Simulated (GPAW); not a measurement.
# Cu in GPAW: relaxation of the atoms with PBEsol

Aim: the relaxation of the atoms of Cu with PBEsol.

Everything below comes from runs of GPAW 26.7.0. Logs are shortened: lines on timing, memory, paths and dates and some standing lists are left out, and cuts for length are marked. The log counts tension as positive stress, the text compression.

### Step 1. The cell of the first run

The cell holds a slab with vacuum, 7 atoms: a = 2.524 Å, b = 2.524 Å, c = 27.363 Å, α = 90.00°, β = 90.00°, γ = 60.00°.

The cell was built by a generator and needn't be a form met in nature.

### Step 2. Relaxation of the atoms, PBEsol (slab of 7 layers)

run.py reads:

```python
import numpy as np
from ase import Atoms
from ase.io import write
from ase.optimize import GPMin
from ase.parallel import parprint
from gpaw import GPAW, PW, setup_paths

setup_paths.insert(0, '.')

atoms = Atoms(['Cu', 'Cu', 'Cu', 'Cu', 'Cu', 'Cu', 'Cu'],
              cell=[[2.5236641021, 0.0, 0.0],
                    [1.261832051, 2.185557223, 0.0],
                    [0.0, 0.0, 27.3633786644]],
              scaled_positions=[[0.0, 0.0, 0.27408896],
                                [0.3333333333, 0.3333333333, 0.34939264],
                                [0.6666666667, 0.6666666667, 0.42469632],
                                [0.0, 0.0, 0.5],
                                [0.3333333333, 0.3333333333, 0.57530368],
                                [0.6666666667, 0.6666666667, 0.65060736],
                                [0.0, 0.0, 0.72591104]],
              pbc=True)
atoms.pbc = (True, True, False)

calc = GPAW(mode=PW(500),
            xc='PBEsol',
            kpts={'size': (16, 16, 1), 'gamma': True},
            occupations={'name': 'fermi-dirac', 'width': 0.1},
            nbands=70,
            convergence={'density': 1e-05, 'energy': 1e-05},
            maxiter=150,
            poissonsolver={'dipolelayer': 'xy'},
            txt='gpaw.txt')
atoms.calc = calc
opt = GPMin(atoms, trajectory='relax.traj', logfile='-')
done = opt.run(fmax=0.02, steps=40)
calc.write('gs.gpw')
write('result.traj', atoms)
parprint('Converged:', done)
parprint('Cell:', atoms.cell.cellpar().round(4))
parprint('Volume:', round(atoms.get_volume(), 4))
parprint(atoms.get_scaled_positions().round(5))

v = calc.get_electrostatic_potential().mean(axis=(0, 1))
z = np.arange(len(v)) * atoms.cell[2, 2] / len(v)
ef = calc.get_fermi_level()
np.savetxt('planar.dat', np.c_[z, v], fmt='%.4f')
below, above = np.interp([1.5, atoms.cell[2, 2] - 1.5], z, v) - ef
parprint(f'Work functions: bottom {below:.4f} eV, top {above:.4f} eV')
parprint('Dipole moment:', *calc.get_dipole_moment().round(5), 'e A')
```

Potentials or basis: PAW data sets generated in the run's folder for this functional, pw.

Started as:

```console
$ gpaw-setup -f PBEsol Cu
$ OMP_NUM_THREADS=1 mpirun -n 4 gpaw python run.py
```

gpaw.txt:

```text
__  _  _
 | _ |_)|_||  |
 |__||  | ||/\| - 26.7.0

Input parameters:
  mode=PW(ecut=500.0),
  convergence={'density': 1e-05, 'energy': 1e-05},
  kpts=MonkhorstPack(size=(16, 16, 1), gamma=True),
  maxiter=150,
  nbands=70,
  occupations=Occupations(name='fermi-dirac', width=0.1),
  poissonsolver=PoissonSolver(dipolelayer='xy'),
  xc=XC(name='PBEsol')

Diagonalizing LCAO Hamiltonian
Converting LCAO to pw mode

       Cu

              Cu

          Cu
[... 7 lines left out ...]
       Cu

Atoms  # Å, Bohr magnetons
|   | symbol |        x |        y |         z |    initial magnetic moments |
|---|--------|----------|----------|-----------|-----------------------------|
| 0 |     Cu | 0.000000 | 0.000000 |  7.500000 | ( 0.0000,  0.0000,  0.0000) |
| 1 |     Cu | 1.261832 | 0.728519 |  9.560563 | ( 0.0000,  0.0000,  0.0000) |
| 2 |     Cu | 2.523664 | 1.457038 | 11.621126 | ( 0.0000,  0.0000,  0.0000) |
| 3 |     Cu | 0.000000 | 0.000000 | 13.681689 | ( 0.0000,  0.0000,  0.0000) |
| 4 |     Cu | 1.261832 | 0.728519 | 15.742252 | ( 0.0000,  0.0000,  0.0000) |
| 5 |     Cu | 2.523664 | 1.457038 | 17.802816 | ( 0.0000,  0.0000,  0.0000) |
| 6 |     Cu | 0.000000 | 0.000000 | 19.863379 | ( 0.0000,  0.0000,  0.0000) |

Unit cell  # Å
| periodic |        x |        y |         z |   lengths |    angles |
|----------|----------|----------|-----------|-----------|-----------|
|      yes | 2.523664 | 0.000000 |  0.000000 |  2.523664 | 90.000000 |
|      yes | 1.261832 | 2.185557 |  0.000000 |  2.523664 | 90.000000 |
|       no | 0.000000 | 0.000000 | 27.363379 | 27.363379 | 60.000000 |

Number of symmetries: 12
Symmetry operations  # r_c * U_cc + t_c -> r_c
|    | kind |            matrix            |
|----|------|------------------------------|
|  0 |  C2  |  1, 0, 0,  1,-1, 0,  0, 0,-1 |
|  1 |  E   |  1, 0, 0,  0, 1, 0,  0, 0, 1 |
|  2 |  S6  |  1,-1, 0,  1, 0, 0,  0, 0,-1 |
|  3 |  σ   |  1,-1, 0,  0,-1, 0,  0, 0, 1 |
|  4 |  σ   |  0, 1, 0,  1, 0, 0,  0, 0, 1 |
|  5 |  S6  |  0, 1, 0, -1, 1, 0,  0, 0,-1 |
|  6 |  C3  |  0,-1, 0,  1,-1, 0,  0, 0, 1 |
|  7 |  C2  |  0,-1, 0, -1, 0, 0,  0, 0,-1 |
|  8 |  C2  | -1, 1, 0,  0, 1, 0,  0, 0,-1 |
|  9 |  C3  | -1, 1, 0, -1, 0, 0,  0, 0, 1 |
| 10 |  i   | -1, 0, 0,  0,-1, 0,  0, 0,-1 |
| 11 |  σ   | -1, 0, 0, -1, 1, 0,  0, 0, 1 |

BZ-sampling:
  Number of BZ points: 256
  Number of IBZ points: 30

  Monkhorst-Pack size: [16, 16, 1]
  Monkhorst-Pack shift: [0.03125, 0.03125, 0.0]

K-points  # in reciprocal-cell coordinates
|     |                                coordinates |     weight |
|-----|--------------------------------------------|------------|
|   0 | (  0.00000000,   0.00000000,   0.00000000) | 0.00390625 |
|   1 | (  0.06250000,   0.06250000,   0.00000000) | 0.02343750 |
|   2 | (  0.12500000,   0.06250000,   0.00000000) | 0.02343750 |
|   3 | (  0.12500000,   0.12500000,   0.00000000) | 0.02343750 |
|   4 | (  0.18750000,   0.12500000,   0.00000000) | 0.04687500 |
|   5 | (  0.18750000,   0.18750000,   0.00000000) | 0.02343750 |
|   6 | (  0.25000000,   0.12500000,   0.00000000) | 0.02343750 |
|   7 | (  0.25000000,   0.18750000,   0.00000000) | 0.04687500 |
|   8 | (  0.25000000,   0.25000000,   0.00000000) | 0.02343750 |
|   9 | (  0.31250000,   0.18750000,   0.00000000) | 0.04687500 |
| ... |                                            |            |
|  29 | (  0.50000000,   0.50000000,   0.00000000) | 0.01171875 |

Plane wave coefficients: 3876
Cutoff: 500.0 eV

Spin-components: 1 (collinear spins)
Bands:           70
Projectors:      42
Spin-degeneracy: 2
Datatype:        complex128

Parallelization:
  kpt:    4
  domain: 1
  band:   1

Density:
  Valence electrons: 77.0
  Components: 1
  Grid points: [ 14  14 144]
  Charge: 0.0  # |e|

Potential:
  Grid points: [ 14  14 144]

species:
  Cu:
    name:    Copper
    Z:       29.0
    valence: 11
    core:    18
    charge:  0.0  # [|e|]
    compensation charges:
      type: gauss
      rc: 0.33  # [Å]
      lmax: 2
    cutoffs:
      filter: 2.06  # [Å]
      core: 2.43  # [Å]
    projectors
    | kind |    occ | energy [eV] | rcut [Å] |
    |------|--------|-------------|----------|
    |   4s |  1.000 |      -4.607 |    1.164 |
    |   4p |  0.000 |      -0.637 |    1.164 |
    |   3d | 10.000 |      -5.060 |    1.058 |
    |    s |        |      22.604 |    1.164 |
    |    p |        |      26.574 |    1.164 |
    |    d |        |      22.151 |    1.058 |

    Using partial waves for Cu as LCAO basis

Reference energy: -314891.363430  # eV

eigensolver:
  PPCG
  Converge bands: occupied
  niter=2

density mixing:
  MSR1-Mixer
  Pratt-step length: 0.05
  Maximum mixing coefficient: 0.75
  Old densities: 10
  SVD Regularization: 0.005
  Good broyden scale: 1.0
  Trust region scale: 1.0
  Backstep threshold: 4.0
  History deletion threshold: 6.0
  Fourier metric: weight=20.0, sigma=0.015

occupation numbers:
  Fermi-Dirac:
    width: 0.1000  # eV

<gpaw.new.pw.poisson.DipoleLayerPWPoissonSolver object>
xc functional:
  name: PBEsol with 2 nearest neighbor stencil

convergence criteria:
- Maximum integral of absolute [dens]ity change: 1e-05 electrons / valence electron
- Maximum [total energy] change in last 3 cyles: 1e-05 eV / valence electron
- Maximum integral of absolute [eigenst]ate change: 4e-08 eV^2 / valence electron
maximum number of iterations: 150
[... 93 lines left out ...]
       Cu

Atoms  # Å, Bohr magnetons
|   | symbol |        x |        y |         z |    initial magnetic moments |
|---|--------|----------|----------|-----------|-----------------------------|
| 0 |     Cu | 0.000000 | 0.000000 |  7.652362 | ( 0.0000,  0.0000,  0.0000) |
| 1 |     Cu | 1.261832 | 0.728519 |  9.357338 | ( 0.0000,  0.0000,  0.0000) |
| 2 |     Cu | 2.523664 | 1.457038 | 11.496640 | ( 0.0000,  0.0000,  0.0000) |
| 3 |     Cu | 0.000000 | 0.000000 | 13.681689 | ( 0.0000,  0.0000,  0.0000) |
| 4 |     Cu | 1.261832 | 0.728519 | 15.866739 | ( 0.0000,  0.0000,  0.0000) |
| 5 |     Cu | 2.523664 | 1.457038 | 18.006041 | ( 0.0000,  0.0000,  0.0000) |
| 6 |     Cu | 0.000000 | 0.000000 | 19.711017 | ( 0.0000,  0.0000,  0.0000) |
[... 109 lines left out ...]
       Cu

Atoms  # Å, Bohr magnetons
|   | symbol |         x |         y |         z |    initial magnetic moments |
|---|--------|-----------|-----------|-----------|-----------------------------|
| 0 |     Cu |  0.000000 | -0.000000 |  7.505756 | ( 0.0000,  0.0000,  0.0000) |
| 1 |     Cu |  1.261832 |  0.728519 |  9.507612 | ( 0.0000,  0.0000,  0.0000) |
| 2 |     Cu |  2.523664 |  1.457038 | 11.475257 | ( 0.0000,  0.0000,  0.0000) |
| 3 |     Cu |  0.000000 |  0.000000 | 13.681689 | ( 0.0000,  0.0000,  0.0000) |
| 4 |     Cu |  1.261832 |  0.728519 | 15.888122 | ( 0.0000,  0.0000,  0.0000) |
| 5 |     Cu |  2.523664 |  1.457038 | 17.855767 | ( 0.0000,  0.0000,  0.0000) |
| 6 |     Cu | -0.000000 |  0.000000 | 19.857622 | ( 0.0000,  0.0000,  0.0000) |
[... 110 lines left out ...]
       Cu

Atoms  # Å, Bohr magnetons
|   | symbol |         x |         y |         z |    initial magnetic moments |
|---|--------|-----------|-----------|-----------|-----------------------------|
| 0 |     Cu |  0.000000 | -0.000000 |  7.502772 | ( 0.0000,  0.0000,  0.0000) |
| 1 |     Cu |  1.261832 |  0.728519 |  9.546708 | ( 0.0000,  0.0000,  0.0000) |
| 2 |     Cu |  2.523664 |  1.457038 | 11.612381 | ( 0.0000,  0.0000,  0.0000) |
| 3 |     Cu |  0.000000 |  0.000000 | 13.681689 | ( 0.0000,  0.0000,  0.0000) |
| 4 |     Cu |  1.261832 |  0.728519 | 15.750997 | ( 0.0000,  0.0000,  0.0000) |
| 5 |     Cu |  2.523664 |  1.457038 | 17.816671 | ( 0.0000,  0.0000,  0.0000) |
| 6 |     Cu | -0.000000 |  0.000000 | 19.860607 | ( 0.0000,  0.0000,  0.0000) |
[... 109 lines left out ...]
       Cu

Atoms  # Å, Bohr magnetons
|   | symbol |         x |         y |         z |    initial magnetic moments |
|---|--------|-----------|-----------|-----------|-----------------------------|
| 0 |     Cu |  0.000000 | -0.000000 |  7.289076 | ( 0.0000,  0.0000,  0.0000) |
| 1 |     Cu |  1.261832 |  0.728519 |  9.476696 | ( 0.0000,  0.0000,  0.0000) |
| 2 |     Cu |  2.523664 |  1.457038 | 11.570753 | ( 0.0000,  0.0000,  0.0000) |
| 3 |     Cu |  0.000000 |  0.000000 | 13.681689 | ( 0.0000,  0.0000,  0.0000) |
| 4 |     Cu |  1.261832 |  0.728519 | 15.792626 | ( 0.0000,  0.0000,  0.0000) |
| 5 |     Cu |  2.523664 |  1.457038 | 17.886682 | ( 0.0000,  0.0000,  0.0000) |
| 6 |     Cu | -0.000000 |  0.000000 | 20.074302 | ( 0.0000,  0.0000,  0.0000) |
[... 107 lines left out ...]
       Cu

Atoms  # Å, Bohr magnetons
|   | symbol |         x |         y |         z |    initial magnetic moments |
|---|--------|-----------|-----------|-----------|-----------------------------|
| 0 |     Cu |  0.000000 | -0.000000 |  7.497684 | ( 0.0000,  0.0000,  0.0000) |
| 1 |     Cu |  1.261832 |  0.728519 |  9.550788 | ( 0.0000,  0.0000,  0.0000) |
| 2 |     Cu |  2.523664 |  1.457038 | 11.613151 | ( 0.0000,  0.0000,  0.0000) |
| 3 |     Cu |  0.000000 |  0.000000 | 13.681689 | ( 0.0000,  0.0000,  0.0000) |
| 4 |     Cu |  1.261832 |  0.728519 | 15.750227 | ( 0.0000,  0.0000,  0.0000) |
| 5 |     Cu |  2.523664 |  1.457038 | 17.812591 | ( 0.0000,  0.0000,  0.0000) |
| 6 |     Cu | -0.000000 |  0.000000 | 19.865694 | ( 0.0000,  0.0000,  0.0000) |
[... 14 lines left out ...]
SCF iterations
|iter     | |      energy | eigst |  dens |
|---------|-|-------------|-------|-------|
|iter:   1| | -220.401251 | +0.52 |       |
|iter:   2| |-1502.589511 | +2.97 | -0.20 |
|iter:   3| | -377.570852 | +1.93 | -0.05 |
|iter:   4| |  -84.446908 | +1.51 | -0.23 |
|iter:   5| |  -69.327215 | -0.12 | -0.70 |
|iter:   6| |  -48.618631 | -1.28 | -0.85 |
|iter:   7| |  -45.520500 | -2.27 | -0.96 |
|iter:   8| |  -44.522758 | -2.87 | -0.99 |
|iter:   9| |  -36.286466 | -1.90 | -1.01 |
|iter:  10| |  -30.768336 | -1.55 | -1.19 |
|iter:  11| |  -30.166121 | -2.36 | -1.63 |
|iter:  12| |  -30.049569 | -2.00 | -1.76 |
|iter:  13| |  -29.595146 | -1.90 | -1.41 |
|iter:  14| |  -28.956225 | -2.47 | -1.73 |
|iter:  15| |  -28.504850 | -2.81 | -1.75 |
|iter:  16| |  -28.450565 | -3.24 | -2.07 |
|iter:  17| |  -28.460332 | -3.35 | -2.37 |
|iter:  18| |  -28.447638 | -3.83 | -2.35 |
|iter:  19| |  -28.439089 | -4.49 | -2.59 |
[... 54 lines left out ...]
Forces  # eV/Ang
|        x |        y |        z |
|----------|----------|----------|
|  0.00000 | -0.00000 |  0.00120 |  # Cu   0
|  0.00000 | -0.00000 | -0.00249 |  # Cu   1
|  0.00000 |  0.00000 |  0.00259 |  # Cu   2
|  0.00000 |  0.00000 |  0.00000 |  # Cu   3
| -0.00000 |  0.00000 | -0.00259 |  # Cu   4
| -0.00000 |  0.00000 |  0.00249 |  # Cu   5
| -0.00000 |  0.00000 | -0.00120 |  # Cu   6

# Writing to gs.gpw (mode='')
```

Run time: 7.7 min. Hardware: 4 MPI ranks of AMD EPYC 7R43 (Zen 3), shared host; peak memory 0.26 GiB.

What came out:

- Free energy: -28.4830 eV
- Energy gained by relaxing: 0.1 meV/atom
- Ionic steps: 3
- Band gap on the k mesh: none (metal or under the smearing width)
- Dipole across the slab: 0.00 e·Å
- Work function of the upper face: 4.94 eV
- Work function of the lower face: 4.94 eV

Forces in eV/Å, atoms in the order of the input:
```
Cu   0.000  0.000  0.001
Cu   0.000  0.000 -0.002
Cu   0.000  0.000  0.003
Cu   0.000  0.000  0.000
Cu   0.000  0.000 -0.003
Cu   0.000  0.000  0.002
Cu   0.000  0.000 -0.001
```

The path:
| step | energy change (eV) | largest force (eV/Å) |
| --- | --- | --- |
| 1 | 0.0000 | 0.0421 |
| 2 | -0.0002 | 0.0501 |
| 3 | -0.0005 | 0.0026 |

Final structure:
```cif
data_structure
_symmetry_space_group_name_H-M 'P 1'
_symmetry_Int_Tables_number 1
_cell_length_a 2.5237
_cell_length_b 2.5237
_cell_length_c 27.3634
_cell_angle_alpha 90.000
_cell_angle_beta 90.000
_cell_angle_gamma 60.000
_cell_volume 150.93
loop_
_atom_site_label
_atom_site_type_symbol
_atom_site_fract_x
_atom_site_fract_y
_atom_site_fract_z
_atom_site_occupancy
Cu1 Cu 0.00000 0.00000 0.27400 1
Cu2 Cu 0.33333 0.33333 0.34904 1
Cu3 Cu 0.66667 0.66667 0.42440 1
Cu4 Cu 0.00000 0.00000 0.50000 1
Cu5 Cu 0.33333 0.33333 0.57560 1
Cu6 Cu 0.66667 0.66667 0.65096 1
Cu7 Cu 0.00000 0.00000 0.72600 1
```

Caveat: the cutoff is short for stress and forces, so pressures can be off by a GPa or more; the real-space grid changes only in steps as the cell moves.
